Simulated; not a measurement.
All numbers below come from an electronic-structure code, DFT PBE, scalar-relativistic, plane waves, PAW. Settings: cutoff 420 eV, Γ-centred meshes spaced at most about 0.3 Å⁻¹, and about 0.25 Å⁻¹ or finer for metals (2π included), Gaussian smearing. No spin polarisation in the final relaxations.

All energies are static (0 K, no zero-point motion).

Two forms of TeO₅ were relaxed alike.

A. Space group P6/mmm (No. 191), hexagonal, a = 3.797 Å, c = 5.955 Å. Te is surrounded by 6 O at 2.19 Å; around O on a site of symmetry mmm lie 4 O at 1.90 Å (long against covalent radii, as for large ions); O on a site of symmetry -6m2 is surrounded by 3 Te at 2.19 Å and 3 O at 2.19 Å.

B. Space group I4/mmm (No. 139), tetragonal, a = 4.403 Å, c = 8.855 Å. Te has 8 O at 2.32 Å; O on a site of symmetry 2mm is surrounded by 1 O at 1.49 Å, 2 O at 2.32 Å and 2 Te at 2.32 Å; O on a site of symmetry 4/mmm has 8 O at 2.32 Å (long against covalent radii, as for large ions).

Question: Which would you expect to be lower, and how large is the difference?

Answer: B is lower, by 119 meV/atom. A has space group P6/mmm (No. 191), 12.4 Å³/atom and no gap on its mesh; B has space group I4/mmm (No. 139), 14.3 Å³/atom and no gap. Counting O atoms around Te (those within 1.25 times the shortest such distance or 1.15 times the sum of covalent radii, 1.27 where that leaves under three), A has Te 6 and B has Te 8. B holds O–O pairs (shortest 1.49 Å, as in peroxide); in A the shortest O–O distance is 1.90 Å. Even the lower one lies +0.84 eV/atom against the reference forms of the elements (uncorrected), so neither is stable at this level. Both come from invented guesses.

No dispersion correction is applied, so the spacing and binding between layers, chains or molecules are poorly described (P6/mmm, I4/mmm), and this can change margins and order among such cells. These runs have no spin–orbit coupling, which can matter for Te. O stands nearly free of neighbours here, and without spin polarisation the energy of such atoms comes out too high. A magnetic state wasn't ruled out in cells without spin, among them P6/mmm. Cells relaxed within their symmetry can be saddle points.

Time and hardware: of two of the runs behind this (PBE cell relaxation; inputs of 6 atoms), the shorter took 93 s of wall time and the longer 5.2 min, on one thread of Intel Xeon at 2.5 GHz (Skylake/Cascade Lake). Launch command: `dft run input.yaml --threads 1 --pin off --max-ram 2560MiB --backend cpu --events-out ev --progress --plain --runs-dir out`. The hosts were shared with other jobs. The program was a development build.
